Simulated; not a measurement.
MgTe under compression and expansion

```cif
data_structure
_symmetry_space_group_name_H-M 'Fm-3m'
_symmetry_Int_Tables_number 225
_cell_length_a 5.9757
_cell_length_b 5.9757
_cell_length_c 5.9757
_cell_angle_alpha 90.000
_cell_angle_beta 90.000
_cell_angle_gamma 90.000
_cell_volume 213.39
loop_
_atom_site_label
_atom_site_type_symbol
_atom_site_symmetry_multiplicity
_atom_site_Wyckoff_symbol
_atom_site_fract_x
_atom_site_fract_y
_atom_site_fract_z
_atom_site_occupancy
Mg1 Mg 4 a 0.00000 0.00000 0.00000 1
Te1 Te 4 b 0.50000 0.00000 0.00000 1
```

The runs use the primitive cell with vectors (0.000, 2.988, 2.988), (2.988, 0.000, 2.988), (2.988, 2.988, 0.000) Å, to which the k mesh refers.

The cell was built from the rocksalt type and relaxed in the same program, and has space group Fm-3m; it needn't be a known or the stable phase.

No spin–orbit coupling, which matters for the heavy atoms here.

Levels of theory: DFT, PBE, all-electron LAPW, scalar-relativistic; DFT, PBE, PAW with the program's default frozen-core files, scalar-relativistic.

For LAPW: a Γ-centred 11×11×11 k mesh, Fermi–Dirac smearing of 0.08 eV, basis error target 0.5 meV/atom, no spin polarisation. PAW takes a cutoff of 420 eV at this cell. The runs share mesh, smearing and spin set-up. Plane-wave (PAW) pressures include the program's estimate of the Pulay term.

The cell above is scaled evenly, with fractional coordinates and shape held.

```tsv
V/V(cell)	V (Å³/atom)	P, LAPW (GPa)	P, PAW (GPa)	gap on the k mesh, LAPW (eV)	free energy over the lowest listed, PAW (meV/atom)
0.9405	25.087	?	?	?	?
0.9800	26.140	0.96	0.96	0.53	1.5
1.0000	26.674	-0.01	-0.02	0.52	0.0
1.0200	27.207	-0.89	-0.89	0.51	1.5
1.0600	28.274	-2.39	-2.39	0.48	12.6
```

Question: Fill in the row V/V(cell) = 0.9405.

Answer: P, LAPW (GPa) = 3.20, P, PAW (GPa) = 3.20, gap on the k mesh, LAPW (eV) = 0.56, free energy over the lowest listed, PAW (meV/atom) = 15.0.

Question: What do Birch–Murnaghan fits to the pressures give?

Answer: LAPW: V0 = 26.67 Å³/atom, B0 = 46 GPa, B0′ = 4.2; PAW: V0 = 26.66 Å³/atom, B0 = 46 GPa, B0′ = 4.2.

PAW's V0 lies 0.00 % from the all-electron value and its B0 0.1 %. Symmetry fixes shape and coordinates here, so this is the relaxed modulus.

Timing: 10 timed runs behind this (inputs of 2 atoms) took 2.4 to 11 s of wall time each (median 5.2 s), on one thread (processor not recorded). The program was a development build.
